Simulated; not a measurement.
Theory: DFT PBE, scalar-relativistic, plane waves, PAW. Cutoff 420 eV, Γ-centred 4×4×4 mesh (8-atom cell), Gaussian smearing of 0.02 eV, no spin polarisation.

Formation energies are uncorrected and refer to the elements' standard structures at the same level.

**Question.** Suggest a trial structure for a cubic semiconductor with formula Zn3CdTe4, with a gap near 0.9 eV, a formation energy near −0.46 eV/atom and about 31 Å³ per atom, in a cell of 8 atoms.

**Answer.** Zn3CdTe4, space group P-43m (No. 215). Zn has 4 Te at 2.69 Å; Cd has 4 Te at 2.82 Å; Te has 3 Zn at 2.69 Å and 1 Cd at 2.82 Å.

```cif
data_structure
_symmetry_space_group_name_H-M 'P 1'
_symmetry_Int_Tables_number 1
_cell_length_a 6.2876
_cell_length_b 6.2876
_cell_length_c 6.2876
_cell_angle_alpha 90.000
_cell_angle_beta 90.000
_cell_angle_gamma 90.000
_cell_volume 248.57
loop_
_atom_site_label
_atom_site_type_symbol
_atom_site_fract_x
_atom_site_fract_y
_atom_site_fract_z
_atom_site_occupancy
Zn1 Zn 0.50000 0.00000 0.00000 1
Zn2 Zn 0.00000 0.00000 0.50000 1
Zn3 Zn 0.00000 0.50000 0.00000 1
Cd1 Cd 0.50000 0.50000 0.50000 1
Te1 Te 0.75934 0.24066 0.75934 1
Te2 Te 0.75934 0.75934 0.24066 1
Te3 Te 0.24066 0.24066 0.24066 1
Te4 Te 0.24066 0.75934 0.75934 1
```

* Volume per atom: 31.07 Å³
* Density: 5.47 g/cm³
* Energy over the elements: −0.457 eV/atom
* Gap on the 4×4×4 mesh of the 8-atom cell: 0.89 eV

The structure comes from a generated guess, relaxed at this level; another structure or a mixture of phases may lie lower. The answer needn't be unique; the calculation gave this one.

These runs have no spin–orbit coupling, which can matter for Te. Kohn–Sham gaps at this level usually fall short of measured ones. The missing spin–orbit coupling can work the other way here. The reference form of Te is held partly by dispersion forces, which this level lacks. Symmetry constrained the relaxation, so the result can be a saddle point.

Wall time of the runs with 8 atoms in the input, where recorded: PBE single point, 14 s; PBE cell relaxation (2 runs), 44 to 89 s each. They ran on one thread of Intel Xeon Platinum 8259CL (Skylake/Cascade Lake). Launch command: `dft run input.yaml --threads 1 --pin off --max-ram 2560MiB --backend cpu --events-out ev --progress --plain --runs-dir out`. Each time covers all that its run computed. The hosts were shared with other jobs. The program was a development build.
